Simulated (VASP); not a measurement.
Here is a VASP 6.6.1 calculation.

The input INCAR:

```
ALGO = Fast ; EDIFF = 1E-6
EDIFFG = -0.005 ; ENCUT = 600
GGA = PS ; IBRION = 2
ISIF = 3 ; ISMEAR = -1
LASPH = T ; LCHARG = F
LREAL = F ; LWAVE = F
NELM = 100 ; NSW = 80
PREC = Accurate ; SIGMA = 0.02
```

Contents of KPOINTS:

```
k-points
0
Gamma
  6 6 6
```

POSCAR

```
GeS
1.0
    0.0000000000      3.0487924771      3.0487924771
    3.0487924771      0.0000000000      3.0487924771
    3.0487924771      3.0487924771      0.0000000000
Ge S
1 1
Direct
    0.0000000000      0.0000000000      0.0000000000
    0.2500000000      0.2500000000      0.2500000000
```

Potentials or basis: VASP PAW PBE potentials, release 64 (Ge_d, S).

Run with:

```console
$ cat potpaw_PBE.64/Ge_d/POTCAR potpaw_PBE.64/S/POTCAR > POTCAR
$ mpirun -np 1 vasp_std > vasp.out
```

Predict the band gap on the k mesh.

none (metal or under the smearing width).

What does it give for the space group after relaxing (to 0.05 Å)?

F-43m (No. 216).

Predict the relaxed cell.

a = 4.237 Å, b = 4.237 Å, c = 4.237 Å, α = 60.00°, β = 60.00°, γ = 60.00°.

Predict the relaxed volume.

26.89 Å³/atom.

Final structure:
```
CELL_PARAMETERS angstrom
0.00000 2.99603 2.99603
2.99603 0.00000 2.99603
2.99603 2.99603 0.00000
ATOMIC_POSITIONS crystal
Ge 0.00000 0.00000 0.00000
S 0.25000 0.25000 0.25000
```

Caveat: the PAW data sets were made with another functional, which shifts forces and pressure a little.

The PBEsol cell relaxation behind this (2 atoms in its input) took 46 s (wall time) on one MPI rank of AMD EPYC 9R45 (Zen 5). The host was shared, so the time is rough.
